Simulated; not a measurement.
**64-atom supercell of zincblende AlP**

What do PBEsol, HSE06 and r²SCAN give for the perfect crystal in this cell, and at what cost?

Method: density functional theory, PAW datasets, plane waves.

**The experiment to reproduce.**

A printed reference work, monograph reports, for a bulk crystal of Al32P32 at 300 K: band gap 2.45 eV.

How close the calculation comes is told below.

## (1) The system as built

64 atoms (32 Al, 32 P); a = 10.940 Å, b = 10.940 Å, c = 10.940 Å, α = 90.00°, β = 90.00°, γ = 90.00°.

The runs, in order: (2) PBEsol cell relaxation at the single k point (½, ½, ½), on 7 threads; (3) HSE06 single point at the Γ point alone, on 7 threads; (4) r²SCAN single point at the Γ point alone, on 7 threads.

## (2) Relaxing cell and atoms with PBEsol

in.yaml

```yaml
crystal:
  lattice:
    - [10.940000, 0.000000, 0.000000]
    - [0.000000, 10.940000, 0.000000]
    - [0.000000, 0.000000, 10.940000]
  atoms:
    - { symbol: Al, position: [0.000000, 0.000000, 0.000000] }
    - { symbol: Al, position: [0.000000, 0.000000, 0.500000] }
    - { symbol: Al, position: [0.000000, 0.500000, 0.000000] }
    - { symbol: Al, position: [0.000000, 0.500000, 0.500000] }
    - { symbol: Al, position: [0.500000, 0.000000, 0.000000] }
    - { symbol: Al, position: [0.500000, 0.000000, 0.500000] }
    - { symbol: Al, position: [0.500000, 0.500000, 0.000000] }
    - { symbol: Al, position: [0.500000, 0.500000, 0.500000] }
    - { symbol: Al, position: [0.250000, 0.250000, 0.000000] }
    - { symbol: Al, position: [0.250000, 0.250000, 0.500000] }
    - { symbol: Al, position: [0.250000, 0.750000, 0.000000] }
    - { symbol: Al, position: [0.250000, 0.750000, 0.500000] }
    - { symbol: Al, position: [0.750000, 0.250000, 0.000000] }
    - { symbol: Al, position: [0.750000, 0.250000, 0.500000] }
    - { symbol: Al, position: [0.750000, 0.750000, 0.000000] }
    - { symbol: Al, position: [0.750000, 0.750000, 0.500000] }
    - { symbol: Al, position: [0.250000, 0.000000, 0.250000] }
    - { symbol: Al, position: [0.250000, 0.000000, 0.750000] }
    - { symbol: Al, position: [0.250000, 0.500000, 0.250000] }
    - { symbol: Al, position: [0.250000, 0.500000, 0.750000] }
    - { symbol: Al, position: [0.750000, 0.000000, 0.250000] }
    - { symbol: Al, position: [0.750000, 0.000000, 0.750000] }
    - { symbol: Al, position: [0.750000, 0.500000, 0.250000] }
    - { symbol: Al, position: [0.750000, 0.500000, 0.750000] }
    - { symbol: Al, position: [0.000000, 0.250000, 0.250000] }
    - { symbol: Al, position: [0.000000, 0.250000, 0.750000] }
    - { symbol: Al, position: [0.000000, 0.750000, 0.250000] }
    - { symbol: Al, position: [0.000000, 0.750000, 0.750000] }
    - { symbol: Al, position: [0.500000, 0.250000, 0.250000] }
    - { symbol: Al, position: [0.500000, 0.250000, 0.750000] }
    - { symbol: Al, position: [0.500000, 0.750000, 0.250000] }
    - { symbol: Al, position: [0.500000, 0.750000, 0.750000] }
    - { symbol: P, position: [0.125000, 0.125000, 0.125000] }
    - { symbol: P, position: [0.125000, 0.125000, 0.625000] }
    - { symbol: P, position: [0.125000, 0.625000, 0.125000] }
    - { symbol: P, position: [0.125000, 0.625000, 0.625000] }
    - { symbol: P, position: [0.625000, 0.125000, 0.125000] }
    - { symbol: P, position: [0.625000, 0.125000, 0.625000] }
    - { symbol: P, position: [0.625000, 0.625000, 0.125000] }
    - { symbol: P, position: [0.625000, 0.625000, 0.625000] }
    - { symbol: P, position: [0.375000, 0.375000, 0.125000] }
    - { symbol: P, position: [0.375000, 0.375000, 0.625000] }
    - { symbol: P, position: [0.375000, 0.875000, 0.125000] }
    - { symbol: P, position: [0.375000, 0.875000, 0.625000] }
    - { symbol: P, position: [0.875000, 0.375000, 0.125000] }
    - { symbol: P, position: [0.875000, 0.375000, 0.625000] }
    - { symbol: P, position: [0.875000, 0.875000, 0.125000] }
    - { symbol: P, position: [0.875000, 0.875000, 0.625000] }
    - { symbol: P, position: [0.375000, 0.125000, 0.375000] }
    - { symbol: P, position: [0.375000, 0.125000, 0.875000] }
    - { symbol: P, position: [0.375000, 0.625000, 0.375000] }
    - { symbol: P, position: [0.375000, 0.625000, 0.875000] }
    - { symbol: P, position: [0.875000, 0.125000, 0.375000] }
    - { symbol: P, position: [0.875000, 0.125000, 0.875000] }
    - { symbol: P, position: [0.875000, 0.625000, 0.375000] }
    - { symbol: P, position: [0.875000, 0.625000, 0.875000] }
    - { symbol: P, position: [0.125000, 0.375000, 0.375000] }
    - { symbol: P, position: [0.125000, 0.375000, 0.875000] }
    - { symbol: P, position: [0.125000, 0.875000, 0.375000] }
    - { symbol: P, position: [0.125000, 0.875000, 0.875000] }
    - { symbol: P, position: [0.625000, 0.375000, 0.375000] }
    - { symbol: P, position: [0.625000, 0.375000, 0.875000] }
    - { symbol: P, position: [0.625000, 0.875000, 0.375000] }
    - { symbol: P, position: [0.625000, 0.875000, 0.875000] }
kpoints:
  mp_grid: { grid: [1, 1, 1], shift: [0.5, 0.5, 0.5] }
hamiltonian:
  xc: pbesol
scf:
  occupations: { method: fermi_dirac, width: 0.01 }
relax:
  f_tol: 0.03
  max_steps: 80
  escape_saddle: false
  adjacent_minimum: "off"
  cell: { fix: [shape] }
output:
  forces: true
  eigenvalues: true
  populations: true
```

Log:

```text
Pseudopotentials: kind: paw
Functional definition: PBEsol
  exchange = pbesol_x
  correlation = pbesol_c
Crystal: 64 atoms, lattice volume = 1309.339 Å³
Basis set: ecut = 420 eV, 25677 PW (Γ), exchange–correlation on 150×150×150 points (8 copies of the dense FFT grid, shifted against one another)
Bands: 192, of which v1, the nominal top of the filled ones, is band 128 counted from 1 (127 counted from 0)
Symmetry: 768 space group operations
Space group: F-43m (ITA 216), of the structure as read, at distance tolerance 1.1e-4 Å
k-points: 1
Non-local potential: Al, projectors of the file, l = 0: 2, l = 1: 2, l = 2: 1
Non-local potential: P, projectors of the file, l = 0: 2, l = 1: 2, l = 2: 2
PAW form: soft (Blöchl's): semilocal exchange-correlation on the pseudo side does not see the compensation charge
PAW frozen core: Al, regenerated for the run's functional, and the local potential with it (the file was generated under x = pbe(κ = 0.804, μ = 0.2195149727645171), c = pbe(β = 0.06672455060314922))
PAW frozen core: P, regenerated for the run's functional, and the local potential with it (the file was generated under x = pbe(κ = 0.804, μ = 0.2195149727645171), c = pbe(β = 0.06672455060314922))
PAW one-centre angular grid: Al, 110 points (default); XC on 64 Gauss nodes
PAW one-centre angular grid: P, 110 points (default); XC on 64 Gauss nodes
Initial density: superposition of atomic densities (neutral atoms: chi_scale 0, normalization atom), corrected by the library's trained network
Initial wavefunctions: pseudopotential atomic-orbital guess
Functional: x = pbesol(κ = 0.804, μ = 0.12345679012345678), c = pbesol(β = 0.046)
SCF iter   1: F=—  HF=-40500.492744 eV  |F-HF|=—  |Δ(HF+E_count)|=         —  Δρ=2.11e-3  dr2=1.01e-1  ethr=1.77e-3  ⟨swp⟩=9.0  Hψ=1164  notcnv=0
preconditioner: auto → Resta (q_TF=auto, 2.079 Å⁻¹)  ε∞=4.8  [insulator: Δε(μ)=3.080 eV  Ē_g=8.388 eV  σ=0.010 eV  W_gap=1.00  n_scr=202 (ndim 8)  ℏωp=16.4 eV  f_vac=0.000  D(μ)=0.00/eV (n_scr^D=0)  ε∞_Penn≈4.8]
SCF iter   2: F=—  HF=-40500.482869 eV  |F-HF|=—  |Δ(HF+E_count)|=   9.87e-3  Δρ=9.15e-4  dr2=1.66e-2  ethr=3.95e-5  ⟨swp⟩=2.0  Hψ=309  notcnv=0  defer=16
SCF iter   3: F=—  HF=-40500.481091 eV  |F-HF|=—  |Δ(HF+E_count)|=   1.78e-3  Δρ=2.87e-4  dr2=1.74e-3  ethr=6.48e-6  ⟨swp⟩=3.0  Hψ=304  notcnv=0  defer=40
SCF iter   4: F=—  HF=-40500.481234 eV  |F-HF|=—  |Δ(HF+E_count)|=   1.43e-4  Δρ=4.66e-5  dr2=2.97e-5  ethr=6.81e-7  ⟨swp⟩=3.0  Hψ=295  notcnv=0  defer=40
SCF iter   5: F=—  HF=-40500.480560 eV  |F-HF|=—  |Δ(HF+E_count)|=   6.74e-4  Δρ=6.98e-6  dr2=5.83e-7  ethr=1.16e-8  ⟨swp⟩=2.0  Hψ=264  notcnv=0  defer=40
SCF iter   6: F=-40500.480560 eV  HF=-40500.480560 eV  |F-HF|=5.36e-9  |Δ(HF+E_count)|=   4.40e-7  Δρ=7.24e-7  dr2=4.18e-9  ethr=3.91e-11  ⟨swp⟩=13.0  Hψ=1167  notcnv=0
SCF 1 converged in 6 iterations: F = -40500.480560 eV  dr2 = 4.18e-9
relax step   1: F+E_penalty+E_count = -40500.48056038 eV  Δ(F+E_penalty+E_count) = +0.000e0 eV  max|allowed force component| = 1.413e-24 eV/Å  Δτ_max = 0.0000 Å  P = +0.437 GPa  Ω = 1309.339 Å³  fix = [alpha, beta, gamma, b/a, c/a]  (6 SCF iters, dr2 threshold 1.00e-7 eV, accepted)
Crystal: 64 atoms, lattice volume = 1314.765 Å³
Initial density: handed on by an earlier stage of this run
Initial wavefunctions: those handed on with the density
iter 1 solved again at ethr=4.87e-7 eV; its pass at ethr=3.10e-3 eV (dr2=1.25e-3 eV) is discarded
SCF iter   1: F=—  HF=-40500.489201 eV  |F-HF|=—  |Δ(HF+E_count)|=         —  Δρ=2.32e-4  dr2=1.18e-3  ethr=4.87e-7  ⟨swp⟩=3.0  Hψ=915  notcnv=0
preconditioner: auto → Resta (q_TF=auto, 2.077 Å⁻¹)  ε∞=4.8  [insulator: Δε(μ)=3.102 eV  Ē_g=8.388 eV  σ=0.010 eV  W_gap=1.00  n_scr=202 (ndim 8)  ℏωp=16.4 eV  f_vac=0.000  D(μ)=0.00/eV (n_scr^D=0)  ε∞_Penn≈4.8]
SCF iter   2: F=—  HF=-40500.488877 eV  |F-HF|=—  |Δ(HF+E_count)|=   3.24e-4  Δρ=1.21e-4  dr2=3.17e-4  ethr=4.62e-7  ⟨swp⟩=2.0  Hψ=312  notcnv=0
SCF iter   3: F=—  HF=-40500.488037 eV  |F-HF|=—  |Δ(HF+E_count)|=   8.40e-4  Δρ=2.17e-5  dr2=1.03e-5  ethr=1.24e-7  ⟨swp⟩=2.0  Hψ=320  notcnv=0
SCF iter   4: F=-40500.488042 eV  HF=-40500.488041 eV  |F-HF|=4.48e-7  |Δ(HF+E_count)|=   4.50e-6  Δρ=5.32e-6  dr2=4.67e-7  ethr=1.86e-10  ⟨swp⟩=6.0  Hψ=968  notcnv=0
SCF 2 converged in 4 iterations: F = -40500.488042 eV  dr2 = 4.67e-7
relax step   2: F+E_penalty+E_count = -40500.48804174 eV  Δ(F+E_penalty+E_count) = -7.481e-3 eV  max|allowed force component| = 1.852e-23 eV/Å  Δτ_max = 0.0000 Å  P = +0.072 GPa  Ω = 1314.765 Å³  energy of the carried Pulay correction = -1.123e-3 eV  fix = [alpha, beta, gamma, b/a, c/a]  (4 SCF iters, dr2 threshold 4.77e-7 eV, accepted)
Crystal: 64 atoms, lattice volume = 1315.848 Å³
iter 1 solved again at ethr=2.06e-8 eV; its pass at ethr=3.10e-3 eV (dr2=5.26e-5 eV) is discarded
SCF iter   1: F=—  HF=-40500.488829 eV  |F-HF|=—  |Δ(HF+E_count)|=         —  Δρ=4.61e-5  dr2=5.02e-5  ethr=2.06e-8  ⟨swp⟩=3.0  Hψ=830  notcnv=0
preconditioner: auto → Resta (q_TF=auto, 2.077 Å⁻¹)  ε∞=4.8  [insulator: Δε(μ)=3.104 eV  Ē_g=8.386 eV  σ=0.010 eV  W_gap=1.00  n_scr=202 (ndim 8)  ℏωp=16.4 eV  f_vac=0.000  D(μ)=0.00/eV (n_scr^D=0)  ε∞_Penn≈4.8]
SCF iter   2: F=—  HF=-40500.488799 eV  |F-HF|=—  |Δ(HF+E_count)|=   2.96e-5  Δρ=2.49e-5  dr2=1.46e-5  ethr=1.96e-8  ⟨swp⟩=2.0  Hψ=271  notcnv=0
SCF iter   3: F=—  HF=-40500.488065 eV  |F-HF|=—  |Δ(HF+E_count)|=   7.34e-4  Δρ=4.87e-6  dr2=4.94e-7  ethr=5.70e-9  ⟨swp⟩=3.0  Hψ=324  notcnv=0
SCF iter   4: F=—  HF=-40500.488065 eV  |F-HF|=—  |Δ(HF+E_count)|=   3.07e-7  Δρ=1.02e-6  dr2=1.67e-8  ethr=1.93e-10  ⟨swp⟩=3.0  Hψ=384  notcnv=0
SCF iter   5: F=-40500.488065 eV  HF=-40500.488065 eV  |F-HF|=1.16e-10  |Δ(HF+E_count)|=   1.93e-8  Δρ=1.28e-7  dr2=1.60e-10  ethr=5.11e-12  ⟨swp⟩=5.0  Hψ=590  notcnv=0
SCF 3 converged in 5 iterations: F = -40500.488065 eV  dr2 = 1.60e-10
relax step   3: F+E_penalty+E_count = -40500.48806540 eV  Δ(F+E_penalty+E_count) = -2.367e-5 eV  max|allowed force component| = 4.288e-25 eV/Å  Δτ_max = 0.0000 Å  P = +0.001 GPa  Ω = 1315.848 Å³  energy of the carried Pulay correction = -1.347e-3 eV  fix = [alpha, beta, gamma, b/a, c/a]  (5 SCF iters, dr2 threshold 1.31e-8 eV, accepted)
Initial wavefunctions: pseudopotential atomic-orbital guess (no wavefunctions were taken with the density)
iter 1 solved again at ethr=3.72e-7 eV; its pass at ethr=3.10e-3 eV (dr2=9.53e-4 eV) is discarded
SCF iter   1: F=—  HF=-40500.491253 eV  |F-HF|=—  |Δ(HF+E_count)|=         —  Δρ=7.78e-6  dr2=7.91e-8  ethr=3.72e-7  ⟨swp⟩=4.0  Hψ=1743  notcnv=0
eigensolver tolerance schedule: the retry pair's looser diagonalisation over-reported the residual by 12059.48 of it (diagonalisation noise at an unbounded share of the residual, at the tolerance the schedule requests for it); recorded, not acted on — ethr = c·dr2/N_el stays at c = 1.0e-1
[... from here the SCF cycle lines were not kept, up to the last twenty ...]
preconditioner: auto → Resta (q_TF=auto, 2.077 Å⁻¹)  ε∞=4.8  [insulator: Δε(μ)=3.105 eV  Ē_g=8.386 eV  σ=0.010 eV  W_gap=1.00  n_scr=202 (ndim 8)  ℏωp=16.4 eV  f_vac=0.000  D(μ)=0.00/eV (n_scr^D=0)  ε∞_Penn≈4.8]
SCF iter   2: F=—  HF=-40500.490501 eV  |F-HF|=—  |Δ(HF+E_count)|=   7.52e-4  Δρ=4.11e-6  dr2=2.44e-8  ethr=3.09e-11  ⟨swp⟩=4.0  Hψ=455  notcnv=0
SCF iter   3: F=—  HF=-40500.490502 eV  |F-HF|=—  |Δ(HF+E_count)|=   2.15e-7  Δρ=9.20e-7  dr2=1.90e-9  ethr=9.53e-12  ⟨swp⟩=2.0  Hψ=320  notcnv=0
SCF iter   4: F=-40500.490502 eV  HF=-40500.490502 eV  |F-HF|=5.09e-11  |Δ(HF+E_count)|=   1.11e-8  Δρ=1.58e-7  dr2=2.10e-10  ethr=1.00e-12  ⟨swp⟩=7.0  Hψ=700  notcnv=0
SCF 4 converged in 4 iterations: F = -40500.490502 eV  dr2 = 2.10e-10
relax step   4: F+E_penalty+E_count = -40500.49050156 eV  Δ(F+E_penalty+E_count) = -2.436e-3 eV  max|allowed force component| = 1.602e-25 eV/Å  Δτ_max = 0.0000 Å  P = +0.003 GPa  Ω = 1315.848 Å³  fix = [alpha, beta, gamma, b/a, c/a]  stress off target by 3.42e-3 GPa on what of the cell is left free  SCF on the basis re-selected at this cell (its energy is not comparable with the rows above)  (4 SC [...]
SCF converged after 4 iterations
Free energy (F): -40500.490502 eV
Harris-Foulkes:  -40500.490502 eV  (|F-HF|=5.09e-11)
Internal energy: -40500.490502 eV  (E = F + TS)
E sigma→0 (E₀):  -40500.490502 eV
Fermi energy:    6.036603 eV
--- Per-component energies (eV) ---
  E_band       = 127.194407
  E_kinetic    = 2999.824398
  E_local      = -2664.078448  (includes V_loc(G=0)·N_el)
  E_nonlocal   = 1432.621450
  E_hartree    = 801.650447
  E_xc         = -3216.375533
  E_vxc        = -2879.329916  (∫ρ·V_xc dr)
  E_paw        = -32289.590979  (= ΣΔE_a)
  E_vpaw       = -365.143713  (= ΣTr[D̂ρ^β])
  E_aug_tail   = 0.000018  (compensation charges beyond the density's cutoff)
  E_ewald      = -7566.629378
  E_core_change = 2.087523  (= ΣΔE_core)
  E_smearing   = -0.000000  (= −TS)
  E_closure    = -0.000000  (closes the sum)
  Σ components = -40500.490502   (vs F -40500.490502, Δ=0.00e0)
--- Forces (eV/Å), atoms counted from 1 ---
  atom   1  Al     0.00000000     0.00000000     0.00000000
  atom   2  Al     0.00000000     0.00000000    -0.00000000
  atom   3  Al     0.00000000     0.00000000     0.00000000
  atom   4  Al     0.00000000     0.00000000     0.00000000
  atom   5  Al     0.00000000     0.00000000     0.00000000
  atom   6  Al     0.00000000     0.00000000    -0.00000000
  atom   7  Al     0.00000000     0.00000000     0.00000000
  atom   8  Al     0.00000000     0.00000000     0.00000000
  atom   9  Al     0.00000000     0.00000000    -0.00000000
  atom  10  Al     0.00000000     0.00000000    -0.00000000
  atom  11  Al     0.00000000     0.00000000    -0.00000000
  atom  12  Al     0.00000000     0.00000000     0.00000000
  atom  13  Al     0.00000000     0.00000000    -0.00000000
  atom  14  Al     0.00000000     0.00000000     0.00000000
  atom  15  Al     0.00000000     0.00000000    -0.00000000
  atom  16  Al     0.00000000     0.00000000    -0.00000000
  atom  17  Al     0.00000000     0.00000000    -0.00000000
  atom  18  Al     0.00000000     0.00000000    -0.00000000
  atom  19  Al     0.00000000     0.00000000    -0.00000000
  atom  20  Al     0.00000000     0.00000000     0.00000000
  atom  21  Al    -0.00000000     0.00000000     0.00000000
  atom  22  Al     0.00000000     0.00000000     0.00000000
  atom  23  Al     0.00000000     0.00000000     0.00000000
  atom  24  Al     0.00000000     0.00000000     0.00000000
  atom  25  Al    -0.00000000     0.00000000     0.00000000
  atom  26  Al     0.00000000     0.00000000    -0.00000000
  atom  27  Al    -0.00000000     0.00000000    -0.00000000
  atom  28  Al     0.00000000     0.00000000     0.00000000
  atom  29  Al     0.00000000     0.00000000     0.00000000
  atom  30  Al     0.00000000     0.00000000     0.00000000
  atom  31  Al    -0.00000000     0.00000000     0.00000000
  atom  32  Al     0.00000000     0.00000000     0.00000000
  atom  33  P      0.00000000     0.00000000    -0.00000000
  atom  34  P      0.00000000     0.00000000     0.00000000
  atom  35  P      0.00000000     0.00000000     0.00000000
  atom  36  P     -0.00000000     0.00000000     0.00000000
  atom  37  P      0.00000000     0.00000000     0.00000000
  atom  38  P      0.00000000     0.00000000     0.00000000
  atom  39  P      0.00000000     0.00000000     0.00000000
  atom  40  P      0.00000000     0.00000000     0.00000000
  atom  41  P     -0.00000000    -0.00000000    -0.00000000
  atom  42  P      0.00000000    -0.00000000    -0.00000000
  atom  43  P      0.00000000    -0.00000000    -0.00000000
  atom  44  P      0.00000000    -0.00000000     0.00000000
  atom  45  P     -0.00000000    -0.00000000    -0.00000000
  atom  46  P      0.00000000     0.00000000     0.00000000
  atom  47  P      0.00000000    -0.00000000    -0.00000000
  atom  48  P     -0.00000000     0.00000000     0.00000000
  atom  49  P     -0.00000000     0.00000000     0.00000000
  atom  50  P     -0.00000000     0.00000000     0.00000000
  atom  51  P      0.00000000     0.00000000     0.00000000
  atom  52  P     -0.00000000     0.00000000     0.00000000
  atom  53  P     -0.00000000     0.00000000     0.00000000
  atom  54  P      0.00000000     0.00000000    -0.00000000
  atom  55  P     -0.00000000     0.00000000    -0.00000000
  atom  56  P     -0.00000000     0.00000000     0.00000000
  atom  57  P      0.00000000     0.00000000    -0.00000000
  atom  58  P     -0.00000000    -0.00000000    -0.00000000
  atom  59  P      0.00000000     0.00000000     0.00000000
  atom  60  P      0.00000000     0.00000000    -0.00000000
  atom  61  P      0.00000000    -0.00000000    -0.00000000
  atom  62  P      0.00000000     0.00000000     0.00000000
  atom  63  P      0.00000000    -0.00000000     0.00000000
  atom  64  P      0.00000000     0.00000000    -0.00000000
  max |Σ_I F_I| component: 3.12e-24 eV/Å
--- Stress (GPa, compression-positive) ---
        0.003417       0.000000       0.000000
        0.000000       0.003417       0.000000
        0.000000       0.000000       0.003417
  P = ⅓ Tr σ = 0.0034 GPa (0.034 kbar)
--- Band table (eV) ---
  k-point 0: bands = [... 116 lower levels ..., "4.4863", "4.4863", "4.4863", "4.4863", "4.4863", "4.4863", "4.4863", "4.4863", "4.4863", "4.4863", "4.4863", "4.4863", "7.5909", "7.5909", "7.5909", "7.5909", "7.5909", "7.5909", "7.5909", "7.5909", "7.5909", "7.5909", "7.5909", "7.5909", ... 52 higher levels ...]
--- Relaxed structure (3 steps of the walk, 3 accepted, 1 SCFs on fresh bases) ---
  F+E_penalty+E_count = -40500.49050156 eV   max|allowed force component| = 1.602e-25 eV/Å   (the final SCF, on the basis selected at the relaxed cell)
  cell:  # Å, volume = 1315.8477 Å³
    - [10.958098830352824, 1.93209697981314e-97, 8.095575876937938e-98]
    - [1.93209697981314e-97, 10.958098830352824, 3.27994379634695e-98]
    - [8.095575876937938e-98, 3.27994379634695e-98, 10.958098830352824]
  atoms:
    - { symbol: Al, position: [1.5472804180365732e-37, 3.358325830699438e-36, 6.867923185232607e-38] }
    - { symbol: Al, position: [-7.363852473399943e-36, -1.409552562951708e-36, 0.5] }
[... 62 atoms left out; the next input holds them all, rounded ...]
--- Löwdin populations: 64 sites ---
  site symbol       q [e]
     0     Al      2.6037
     1     Al      2.6037
     2     Al      2.6037
     3     Al      2.6037
     4     Al      2.6037
     5     Al      2.6037
     6     Al      2.6037
     7     Al      2.6037
     8     Al      2.6037
     9     Al      2.6037
    10     Al      2.6037
    11     Al      2.6037
    12     Al      2.6037
    13     Al      2.6037
    14     Al      2.6037
    15     Al      2.6037
    16     Al      2.6037
    17     Al      2.6037
    18     Al      2.6037
    19     Al      2.6037
    20     Al      2.6037
    21     Al      2.6037
    22     Al      2.6037
    23     Al      2.6037
    24     Al      2.6037
    25     Al      2.6037
    26     Al      2.6037
    27     Al      2.6037
    28     Al      2.6037
    29     Al      2.6037
    30     Al      2.6037
    31     Al      2.6037
    32      P      5.3385
    33      P      5.3385
    34      P      5.3385
    35      P      5.3385
    36      P      5.3385
    37      P      5.3385
    38      P      5.3385
    39      P      5.3385
    40      P      5.3385
    41      P      5.3385
    42      P      5.3385
    43      P      5.3385
    44      P      5.3385
    45      P      5.3385
    46      P      5.3385
    47      P      5.3385
    48      P      5.3385
    49      P      5.3385
    50      P      5.3385
    51      P      5.3385
    52      P      5.3385
    53      P      5.3385
    54      P      5.3385
    55      P      5.3385
    56      P      5.3385
    57      P      5.3385
    58      P      5.3385
    59      P      5.3385
    60      P      5.3385
    61      P      5.3385
    62      P      5.3385
    63      P      5.3385
  spilling = 0.007236 (of n_electrons = 256.000000)
```

It took 12 s on 7 threads, shared host; peak memory 1.9 GiB.

Step by step (solves on a freshly chosen basis count as rows, and their energies jump a little):

```
accepted step  energy change (eV)  largest force component (eV/Å)  SCF cycles  pressure (GPa)
            1               0.000                           0.000           6            0.44
            2              -0.007                           0.000           4            0.07
            3              -0.008                           0.000           5            0.00
            4              -0.010                           0.000           4            0.00
```

|  | before | after | change |
| --- | --- | --- | --- |
| a (Å) | 10.940 | 10.958 | +0.17 % |
| b (Å) | 10.940 | 10.958 | +0.17 % |
| c (Å) | 10.940 | 10.958 | +0.17 % |
| volume (Å³/atom) | 20.458 | 20.560 | +0.50 % |

Bond lengths by pair after relaxation (within a distance cut, which drops stretched bonds):

```
pair  count  mean (Å)  spread (Å)  least   most
Al–P    128     2.372       0.000  2.372  2.372
```

Spacing of the frontier levels at the single k point (½, ½, ½): 3.10 eV (4.486 to 7.591 eV).

(Continued in part 2 of 3.)
